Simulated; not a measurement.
# How the conductance of Os/LiF/Al changes with thickness

Wanted: T(E), the conductance and its decay constant for Os/LiF/Al. The lower electrode is Os hcp(0001), the upper one Al fcc(111); the barrier is LiF rock salt(111) (F and F faces). In the first transport cell, after relaxation, the nearest pair of electrode and barrier is Os–F at 2.11 Å, along the normal, at the lower face and Al–F at 1.87 Å, along the normal, at the upper one. All share a net of side 2.75 Å, which strains the lower electrode by +0.0 %, the upper one by -3.7 % and the barrier by -4.5 %, against typed lattice constants near PBE's. The first steps treat the bulk electrodes alone.

Main program and level: unnamed code; PBE DFT, plane waves, PAW files, in the first sound run; inputs show where later runs differ.

### 1. The structure

The structure is hexagonal, space group P6_3/mmc (No. 194). Conventional cell: a = 2.750 Å, b = 2.750 Å, c = 4.350 Å, α = 90.00°, β = 90.00°, γ = 120.00°. Nearest to Os lie 12 Os at 2.69 to 2.75 Å.

### 2. Layer spacing of the electrode, 2 atoms, electrode Os hcp(0001)

The electrode is held to the junction's net and relaxed along the normal; its spacing is used for the ideal lead layers.

input.yaml reads:

```yaml
crystal:
  lattice:
    - [2.75, 0.0, 0.0]
    - [-1.375, 2.3815698604, 0.0]
    - [0.0, 0.0, 4.35]
  atoms:
    - { symbol: Os, position: [0.0, 0.0, 0.0] }
    - { symbol: Os, position: [0.3333333333, 0.6666666667, 0.5] }
kpoints:
  mp_grid: { grid: [18, 18, 7] }
scf:
  occupations: { method: fermi_dirac, width: 0.1 }
  max_iter: 150
hamiltonian:
  xc: pbe
relax:
  f_tol: 0.01
  max_steps: 40
  cell: { fix: [a, b, angles] }
```

On the command line:

```sh
dft run input.yaml --threads 4 --pin off --max-ram 12288MiB --backend cpu --events-out ev --progress --plain --runs-dir out
```

Numbers of over 12 decimals in the logs are rounded to 6 here.

Log:

```text
Engine: dft, aarch64-unknown-linux-gnu
Pseudopotentials: kind: paw
Pseudopotential: Os, paw, valence charge 16, recommended cutoff 420 eV (normal), Os.paw
Functional definition: PBE
  parameter kappa = 0.804
  parameter beta = 0.066725
  exchange = pbe_x(kappa = kappa, mu = beta*pi^2/3)
  correlation = pbe_c(beta = beta)
Crystal: 2 atoms, lattice volume = 28.490 Å³
Basis set: ecut = 420 eV, 573 PW (Γ), exchange–correlation on 40×40×60 points (8 copies of the dense FFT grid, shifted against one another)
Bands: 20, of which v1, the nominal top of the filled ones, is band 16 counted from 1 (15 counted from 0)
Symmetry: 24 space group operations
Space group: P63/mmc (ITA 194), of the structure as read, at distance tolerance 3.1e-5 Å
k-points: 148 of 2268
Non-local potential: Os, projectors of the file, l = 0: 3, l = 1: 2, l = 2: 2, l = 3: 1
PAW form: soft (Blöchl's): semilocal exchange-correlation on the pseudo side does not see the compensation charge
PAW one-centre angular grid: Os, 590 points (default); XC on 64 Gauss nodes
Initial density: superposition of atomic densities (neutral atoms: chi_scale 0, normalization atom), corrected by the library's trained network
Initial wavefunctions: pseudopotential atomic-orbital guess
Functional: x = pbe(κ = 0.804, μ = 0.219515), c = pbe(β = 0.066725)
SCF iter   1: F=—  HF=-22769.108545 eV  |F-HF|=—  |Δ(HF+E_count)|=         —  Δρ=9.17e-3  dr2=8.54e-3  ethr=1.77e-3  ⟨swp⟩=4.6  Hψ=11513  notcnv=0
preconditioner: auto → none  [metal: Δε(μ)=0.039 eV  Ē_g=6.710 eV  σ=0.100 eV  W_gap=0.10  n_scr=8 (ndim 8)  ℏωp=27.8 eV  f_vac=0.000  D(μ)=1.34/eV (n_scr^D=10)  sad-step TF]
SCF iter   2: F=—  HF=-22769.111787 eV  |F-HF|=—  |Δ(HF+E_count)|=   3.24e-3  Δρ=5.38e-3  dr2=2.90e-3  ethr=2.67e-5  ⟨swp⟩=1.9  Hψ=5030  notcnv=0
SCF iter   3: F=—  HF=-22769.113310 eV  |F-HF|=—  |Δ(HF+E_count)|=   1.52e-3  Δρ=2.40e-4  dr2=8.39e-6  ethr=9.07e-6  ⟨swp⟩=2.0  Hψ=4162  notcnv=0
SCF iter   4: F=—  HF=-22769.113288 eV  |F-HF|=—  |Δ(HF+E_count)|=   2.23e-5  Δρ=4.52e-5  dr2=2.98e-7  ethr=2.62e-8  ⟨swp⟩=2.1  Hψ=4267  notcnv=0
iter 5 did not close the SCF: its close was put off for the readings that it lacked (scf_convergence_deferred on its scf_iter line)
SCF iter   5: F=-22769.113288 eV  HF=-22769.113288 eV  |F-HF|=1.06e-9  |Δ(HF+E_count)|=   1.42e-8  Δρ=5.74e-6  dr2=4.63e-9  ethr=9.31e-10  ⟨swp⟩=2.1  Hψ=4318  notcnv=0
SCF iter   6: F=-22769.113288 eV  HF=-22769.113288 eV  |F-HF|=1.24e-10  |Δ(HF+E_count)|=  1.46e-10  Δρ=1.33e-6  dr2=2.54e-10  ethr=1.45e-11  ⟨swp⟩=1.1  Hψ=9469  notcnv=0
SCF 1 converged in 6 iterations: F = -22769.113288 eV  dr2 = 2.54e-10
  greatest PAW one-centre occupation: 1.000 electrons in one spin orbital (limit 2), on the Os atom at site 1 (counted from 0), in its partial waves of l = 0
relax step   1: F+E_penalty+E_count = -22769.11328757 eV  Δ(F+E_penalty+E_count) = +0.000e0 eV  max|allowed force component| = 6.939e-17 eV/Å  Δτ_max = 0.0000 Å  P = +1.026 GPa  Ω = 28.490 Å³  fix = [a, b, alpha, beta, gamma]  reactions: a +1.319, b +1.319 GPa  (6 SCF iters, dr2 threshold 1.00e-7 eV, accepted)
Crystal: 2 atoms, lattice volume = 28.531 Å³
Initial density: handed on by an earlier stage of this run
Initial wavefunctions: those handed on with the density
iter 1 solved again at ethr=6.06e-9 eV; its pass at ethr=3.10e-3 eV (dr2=1.94e-6 eV) is discarded
SCF iter   1: F=—  HF=-22769.113249 eV  |F-HF|=—  |Δ(HF+E_count)|=         —  Δρ=1.42e-4  dr2=4.22e-6  ethr=6.06e-9  ⟨swp⟩=3.0  Hψ=16198  notcnv=0
preconditioner: auto → none  [metal: Δε(μ)=0.035 eV  Ē_g=6.683 eV  σ=0.100 eV  W_gap=0.09  n_scr=8 (ndim 8)  ℏωp=27.8 eV  f_vac=0.000  D(μ)=1.34/eV (n_scr^D=10)]
SCF iter   2: F=—  HF=-22769.113225 eV  |F-HF|=—  |Δ(HF+E_count)|=   2.39e-5  Δρ=5.79e-5  dr2=4.49e-7  ethr=6.06e-9  ⟨swp⟩=2.2  Hψ=4309  notcnv=0
iter 3 did not close the SCF: its close was put off for the readings that it lacked (scf_convergence_deferred on its scf_iter line)
SCF iter   3: F=-22769.113225 eV  HF=-22769.113225 eV  |F-HF|=5.97e-9  |Δ(HF+E_count)|=   2.25e-8  Δρ=1.21e-5  dr2=1.28e-8  ethr=1.40e-9  ⟨swp⟩=2.1  Hψ=3810  notcnv=0
iter 4 did not close the SCF: its close was put off for the readings that it lacked (scf_convergence_deferred on its scf_iter line)
SCF iter   4: F=-22769.113225 eV  HF=-22769.113225 eV  |F-HF|=7.28e-12  |Δ(HF+E_count)|=   6.62e-9  Δρ=9.89e-7  dr2=7.78e-11  ethr=4.01e-11  ⟨swp⟩=2.1  Hψ=4596  notcnv=0
iter 5 did not close the SCF: its close was put off for the readings that it lacked (scf_convergence_deferred on its scf_iter line)
SCF iter   5: F=-22769.113225 eV  HF=-22769.113225 eV  |F-HF|=1.09e-11  |Δ(HF+E_count)|=  1.82e-11  Δρ=1.77e-7  dr2=6.29e-12  ethr=1.00e-12  ⟨swp⟩=1.5  Hψ=3573  notcnv=0
SCF iter   6: F=-22769.113225 eV  HF=-22769.113225 eV  |F-HF|=3.64e-12  |Δ(HF+E_count)|=  7.28e-12  Δρ=2.60e-8  dr2=7.75e-14  ethr=1.00e-12  ⟨swp⟩=1.0  Hψ=6512  notcnv=0
SCF 2 converged in 6 iterations: F = -22769.113225 eV  dr2 = 7.75e-14
relax step   2: F+E_penalty+E_count = -22769.11322481 eV  Δ(F+E_penalty+E_count) = +6.276e-5 eV  max|allowed force component| = 5.089e-17 eV/Å  Δτ_max = 0.0000 Å  P = +0.418 GPa  Ω = 28.531 Å³  energy of the carried Pulay correction = -2.394e-5 eV  fix = [a, b, alpha, beta, gamma]  (6 SCF iters, dr2 threshold 2.00e-7 eV, rejected (line search))
Crystal: 2 atoms, lattice volume = 28.505 Å³
iter 1 solved again at ethr=2.39e-9 eV; its pass at ethr=3.10e-3 eV (dr2=7.65e-7 eV) is discarded
SCF iter   1: F=—  HF=-22769.113323 eV  |F-HF|=—  |Δ(HF+E_count)|=         —  Δρ=8.93e-5  dr2=1.66e-6  ethr=2.39e-9  ⟨swp⟩=3.0  Hψ=16197  notcnv=0
preconditioner: auto → none  [metal: Δε(μ)=0.038 eV  Ē_g=6.692 eV  σ=0.100 eV  W_gap=0.09  n_scr=8 (ndim 8)  ℏωp=27.8 eV  f_vac=0.000  D(μ)=1.34/eV (n_scr^D=10)]
SCF iter   2: F=—  HF=-22769.113300 eV  |F-HF|=—  |Δ(HF+E_count)|=   2.34e-5  Δρ=3.62e-5  dr2=1.77e-7  ethr=2.39e-9  ⟨swp⟩=2.3  Hψ=4465  notcnv=0
SCF iter   3: F=—  HF=-22769.113300 eV  |F-HF|=—  |Δ(HF+E_count)|=   7.65e-9  Δρ=7.49e-6  dr2=4.92e-9  ethr=5.54e-10  ⟨swp⟩=2.1  Hψ=3868  notcnv=0
SCF iter   4: F=—  HF=-22769.113300 eV  |F-HF|=—  |Δ(HF+E_count)|=   2.50e-9  Δρ=6.06e-7  dr2=2.73e-11  ethr=1.54e-11  ⟨swp⟩=2.1  Hψ=4609  notcnv=0
iter 5 did not close the SCF: its close was put off for the readings that it lacked (scf_convergence_deferred on its scf_iter line)
SCF iter   5: F=-22769.113300 eV  HF=-22769.113300 eV  |F-HF|=3.64e-12  |Δ(HF+E_count)|=  1.82e-11  Δρ=9.72e-8  dr2=1.92e-12  ethr=1.00e-12  ⟨swp⟩=1.0  Hψ=2960  notcnv=0
iter 6 did not close the SCF: its close was put off for the readings that it lacked (scf_convergence_deferred on its scf_iter line)
SCF iter   6: F=-22769.113300 eV  HF=-22769.113300 eV  |F-HF|=3.64e-12  |Δ(HF+E_count)|=  7.28e-12  Δρ=1.72e-8  dr2=4.12e-14  ethr=1.00e-12  ⟨swp⟩=1.0  Hψ=2960  notcnv=0
iter 7 did not close the SCF: its close was put off for the readings that it lacked (scf_convergence_deferred on its scf_iter line)
SCF iter   7: F=-22769.113300 eV  HF=-22769.113300 eV  |F-HF|=7.28e-12  |Δ(HF+E_count)|=  1.09e-11  Δρ=3.50e-9  dr2=3.04e-15  ethr=1.00e-12  ⟨swp⟩=1.0  Hψ=2960  notcnv=0
iter 8 did not close the SCF: its close was put off for the readings that it lacked (scf_convergence_deferred on its scf_iter line)
SCF iter   8: F=-22769.113300 eV  HF=-22769.113300 eV  |F-HF|=1.46e-11  |Δ(HF+E_count)|=  1.09e-11  Δρ=7.36e-10  dr2=1.45e-16  ethr=1.00e-12  ⟨swp⟩=1.0  Hψ=2960  notcnv=0
SCF iter   9: F=-22769.113300 eV  HF=-22769.113300 eV  |F-HF|=0.00e0  |Δ(HF+E_count)|=  1.09e-11  Δρ=1.84e-10  dr2=8.62e-18  ethr=1.00e-12  ⟨swp⟩=2.0  Hψ=7299  notcnv=0
SCF 3 converged in 9 iterations: F = -22769.113300 eV  dr2 = 8.62e-18
relax step   3: F+E_penalty+E_count = -22769.11329991 eV  Δ(F+E_penalty+E_count) = -1.234e-5 eV  max|allowed force component| = 1.018e-16 eV/Å  Δτ_max = 0.0000 Å  P = +0.798 GPa  Ω = 28.505 Å³  energy of the carried Pulay correction = -8.957e-6 eV  fix = [a, b, alpha, beta, gamma]  reactions: a +1.198, b +1.198 GPa  (9 SCF iters, accepted)
Initial wavefunctions: pseudopotential atomic-orbital guess (no wavefunctions were taken with the density)
iter 1 solved again at ethr=7.65e-9 eV; its pass at ethr=3.10e-3 eV (dr2=2.45e-6 eV) is discarded
SCF iter   1: F=—  HF=-22769.113332 eV  |F-HF|=—  |Δ(HF+E_count)|=         —  Δρ=2.39e-6  dr2=2.64e-10  ethr=7.65e-9  ⟨swp⟩=3.2  Hψ=20646  notcnv=0
preconditioner: auto → none  [metal: Δε(μ)=0.038 eV  Ē_g=6.691 eV  σ=0.100 eV  W_gap=0.09  n_scr=8 (ndim 8)  ℏωp=27.8 eV  f_vac=0.000  D(μ)=1.34/eV (n_scr^D=10)]
SCF iter   2: F=—  HF=-22769.113309 eV  |F-HF|=—  |Δ(HF+E_count)|=   2.30e-5  Δρ=9.04e-7  dr2=3.41e-11  ethr=1.00e-12  ⟨swp⟩=3.0  Hψ=6221  notcnv=0
iter 3 did not close the SCF: its close was put off for the readings that it lacked (scf_convergence_deferred on its scf_iter line)
SCF iter   3: F=-22769.113309 eV  HF=-22769.113309 eV  |F-HF|=7.28e-12  |Δ(HF+E_count)|=  1.09e-11  Δρ=2.28e-7  dr2=2.22e-12  ethr=1.00e-12  ⟨swp⟩=1.0  Hψ=2960  notcnv=0
iter 4 did not close the SCF: its close was put off for the readings that it lacked (scf_convergence_deferred on its scf_iter line)
SCF iter   4: F=-22769.113309 eV  HF=-22769.113309 eV  |F-HF|=1.82e-11  |Δ(HF+E_count)|=  7.28e-12  Δρ=4.60e-8  dr2=1.10e-13  ethr=1.00e-12  ⟨swp⟩=1.0  Hψ=2960  notcnv=0
iter 5 did not close the SCF: its close was put off for the readings that it lacked (scf_convergence_deferred on its scf_iter line)
SCF iter   5: F=-22769.113309 eV  HF=-22769.113309 eV  |F-HF|=7.28e-12  |Δ(HF+E_count)|=  3.64e-12  Δρ=7.96e-9  dr2=8.77e-15  ethr=1.00e-12  ⟨swp⟩=1.0  Hψ=2960  notcnv=0
iter 6 did not close the SCF: its close was put off for the readings that it lacked (scf_convergence_deferred on its scf_iter line)
SCF iter   6: F=-22769.113309 eV  HF=-22769.113309 eV  |F-HF|=7.28e-12  |Δ(HF+E_count)|=  7.28e-12  Δρ=1.71e-9  dr2=3.12e-16  ethr=1.00e-12  ⟨swp⟩=1.0  Hψ=2960  notcnv=0
SCF iter   7: F=-22769.113309 eV  HF=-22769.113309 eV  |F-HF|=3.64e-12  |Δ(HF+E_count)|=    0.00e0  Δρ=4.66e-10  dr2=1.29e-17  ethr=1.00e-12  ⟨swp⟩=1.9  Hψ=6987  notcnv=0
SCF 4 converged in 7 iterations: F = -22769.113309 eV  dr2 = 1.29e-17
relax step   4: F+E_penalty+E_count = -22769.11330877 eV  Δ(F+E_penalty+E_count) = -8.855e-6 eV  max|allowed force component| = 1.018e-16 eV/Å  Δτ_max = 0.0000 Å  P = +0.798 GPa  Ω = 28.505 Å³  fix = [a, b, alpha, beta, gamma]  reactions: a +1.197, b +1.197 GPa  stress off target by 2.20e-3 GPa on what of the cell is left free  SCF on the basis re-selected at this cell (its energy is not comparable with the rows above)  (7 SCF iters)
basis re-selected at this cell: Δ(F+E_penalty+E_count) = -8.855e-6 eV, ΔP = -0.001 GPa vs the last step (what re-selecting the basis moved, of the pressure what is left beyond the Pulay correction that the steps carried, after the strain that the cell walked since its last selection, with what the two solves' SCF thresholds leave and, on support functions, any second-order correction that the steps lacked; it is no m [...]
SCF converged after 7 iterations
Free energy (F): -22769.113309 eV
Harris-Foulkes:  -22769.113309 eV  (|F-HF|=3.64e-12)
Internal energy: -22769.069987 eV  (E = F + TS)
E sigma→0 (E₀):  -22769.091648 eV
Entropy (-TS):   -0.043322 eV (-21.661 meV/atom)
Fermi energy:    25.468979 eV
--- Per-component energies (eV) ---
  E_band       = -146.216692
  E_kinetic    = 1123.200815
  E_local      = -1603.113594  (includes V_loc(G=0)·N_el)
  E_nonlocal   = -4.074113
  E_hartree    = 662.327791
  E_xc         = -533.426208
  E_vxc        = -568.146090  (∫ρ·V_xc dr)
  E_paw        = -18023.426234  (= ΣΔE_a)
  E_vpaw       = -418.739104  (= ΣTr[D̂ρ^β])
  E_aug_tail   = -0.000188  (compensation charges beyond the density's cutoff)
  E_ewald      = -4390.558256
  E_smearing   = -0.043322  (= −TS)
  E_closure    = 0.000000  (closes the sum)
  Σ components = -22769.113309   (vs F -22769.113309, Δ=0.00e0)
--- Forces (eV/Å), atoms counted from 1 ---
  atom   1  Os    -0.00000000     0.00000000     0.00000000
  atom   2  Os     0.00000000    -0.00000000     0.00000000
  max |Σ_I F_I| component: 1.85e-17 eV/Å
--- Stress (GPa, compression-positive) ---
        1.197367      -0.000000       0.000000
        0.000000       1.197367       0.000000
        0.000000       0.000000      -0.002196
  P = ⅓ Tr σ = 0.7975 GPa (7.975 kbar)
--- Relaxed structure (3 steps of the walk, 2 accepted, 1 SCFs on fresh bases) ---
  F+E_penalty+E_count = -22769.11330877 eV   max|allowed force component| = 1.018e-16 eV/Å   (the final SCF, on the basis selected at the relaxed cell)
  cell:  # Å, volume = 28.5051 Å³
    - [2.750000, 0, 0.0]
    - [-1.375000, 2.381570, 0.0]
    - [0.0, 0.0, 4.352375]
  atoms:
    - { symbol: Os, position: [9.251858539620026e-18, -5.0885221963063406e-17, 0.0] }
    - { symbol: Os, position: [0.333333, 0.666667, 0.5] }
```

The job ended after 3.2 s (4 threads of Arm Neoverse V2, shared host; peak memory 0.36 GiB).

Little changed from the start: no atom moved by 0.005 Å and no cell edge by 0.1 %.

Numbers from this step:

```yaml
free_energy: -22769.1133 eV
fermi_energy: 25.47 eV
pressure: 0.7975 GPa
```

(Continued in part 2 of 6.)

[Logs are printed without paths, hosts, clocks, repeated set-up lines and the standing remarks that a program may print on its own settings, such as how far it seeks lower states.]

[Hosts, paths, dates, database ids (printed as entryN), source tags and the programs' standing remarks are cut or masked in the printed files.]
